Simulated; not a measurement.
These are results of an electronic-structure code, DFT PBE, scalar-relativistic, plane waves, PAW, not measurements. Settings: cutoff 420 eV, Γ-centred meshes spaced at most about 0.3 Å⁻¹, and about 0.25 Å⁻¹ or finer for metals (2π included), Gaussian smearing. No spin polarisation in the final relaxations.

Temperature and zero-point effects are left out.

Compare these two cells of ZrP₂, each relaxed at this level.

A.

```cif
data_structure
_symmetry_space_group_name_H-M 'P6/mmm'
_symmetry_Int_Tables_number 191
_cell_length_a 4.1061
_cell_length_b 4.1061
_cell_length_c 3.3875
_cell_angle_alpha 90.000
_cell_angle_beta 90.000
_cell_angle_gamma 120.000
_cell_volume 49.46
loop_
_atom_site_label
_atom_site_type_symbol
_atom_site_symmetry_multiplicity
_atom_site_Wyckoff_symbol
_atom_site_fract_x
_atom_site_fract_y
_atom_site_fract_z
_atom_site_occupancy
Zr1 Zr 1 a 0.00000 0.00000 0.00000 1
P1 P 2 d 0.33333 0.66667 0.50000 1
```

B.

```cif
data_structure
_symmetry_space_group_name_H-M 'P-3m1'
_symmetry_Int_Tables_number 164
_cell_length_a 3.1911
_cell_length_b 3.1911
_cell_length_c 5.6839
_cell_angle_alpha 90.000
_cell_angle_beta 90.000
_cell_angle_gamma 120.000
_cell_volume 50.12
loop_
_atom_site_label
_atom_site_type_symbol
_atom_site_symmetry_multiplicity
_atom_site_Wyckoff_symbol
_atom_site_fract_x
_atom_site_fract_y
_atom_site_fract_z
_atom_site_occupancy
Zr1 Zr 1 a 0.00000 0.00000 0.00000 1
P1 P 2 d 0.33333 0.66667 0.36611 1
```

Task: Which would you expect to be lower, and how large is the difference?

Result: A is lower, by 37 meV/atom. A has the AlB2 type, space group P6/mmm (No. 191), 16.5 Å³/atom and no gap on its mesh; B has space group P-3m1 (No. 164), 16.7 Å³/atom and no gap. Counting P atoms around Zr (those within 1.25 times the shortest such distance or 1.15 times the sum of covalent radii), A has Zr 12 and B has Zr 6. A and B both hold P–P nets. Both come from invented guesses. A third cell relaxed alike, in P1, lies 0.40 eV/atom below the lower of the two. The part of the Crystallography Open Database at hand lists ZrP2 in space group No. 62, which no cell shown has.

Cells relaxed within their symmetry can be saddle points.

Cost: 3 of the runs behind this (PBE cell relaxation; inputs of 3 to 6 atoms) needed 28 s to 15 min of wall time each, on one thread of Arm Neoverse V2. Launch command: `dft run input.yaml --threads 1 --pin off --max-ram 2560MiB --backend cpu --events-out ev --progress --plain --runs-dir out`. The hosts were shared, so the times are rough. The program was a development build.
